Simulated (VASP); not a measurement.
# MoS₂: electric field gradients, by potentials

MoS₂, P6_3/mmc (no. 194), 6 atoms in the cell.

| Potentials | Vzz of S (V/Å²) | Vzz of Mo (V/Å²) | Time (s) |
|---|---|---|---|
| Mo_sv, S | -51.74 | -78.71 | 22 |
| Mo, S | -52.81 | -69.20 | 19 |
| Mo_sv_GW, S_GW | -51.82 | -78.22 | 30 |
| Mo_sv, S_h | -51.75 | -78.80 | 20 |

## Input of the first row

INCAR:
```
GGA      = PE             # functional
PREC     = Accurate       # precision mode
ENCUT    = 500            # plane-wave cutoff, eV
EDIFF    = 1E-7           # SCF threshold, eV
LREAL    = F              # projectors in reciprocal space
LASPH    = T              # aspherical terms in the spheres
ALGO     = Normal         # electronic algorithm
NELM     = 120            # most SCF steps
LWAVE    = F              # write WAVECAR
LCHARG   = F              # write CHGCAR
ISMEAR   = 0              # smearing method
SIGMA    = 0.02           # smearing width, eV
KPAR     = 4            
LEFG     = T            
QUAD_EFG = -22 -67.8     
```

KPOINTS:
```
k-points
0
Gamma
  9 9 2
```

POSCAR:
```
MoS2
1.0
    3.1690000000      0.0000000000      0.0000000000
   -1.5845000000      2.7444345046      0.0000000000
    0.0000000000      0.0000000000     12.3240000000
Mo S
2 4
Direct
    0.6666666667      0.3333333333      0.7500000000
    0.3333333333      0.6666666667      0.2500000000
    0.6666666667      0.3333333333      0.3770000000
    0.3333333333      0.6666666667      0.8770000000
    0.6666666667      0.3333333333      0.1230000000
    0.3333333333      0.6666666667      0.6230000000
```

Commands:
```
cat potpaw_PBE.64/Mo_sv/POTCAR potpaw_PBE.64/S/POTCAR > POTCAR
mpirun -np 4 vasp_std > vasp.out
```

Changes of the last row against the first:
```
- cat potpaw_PBE.64/Mo_sv/POTCAR potpaw_PBE.64/S/POTCAR > POTCAR
+ cat potpaw_PBE.64/Mo_sv/POTCAR potpaw_PBE.64/S_h/POTCAR > POTCAR
```

VASP 6.6.1 took 22 s on 4 cores (Intel Xeon Platinum 8488C (Sapphire Rapids)), a shared host.
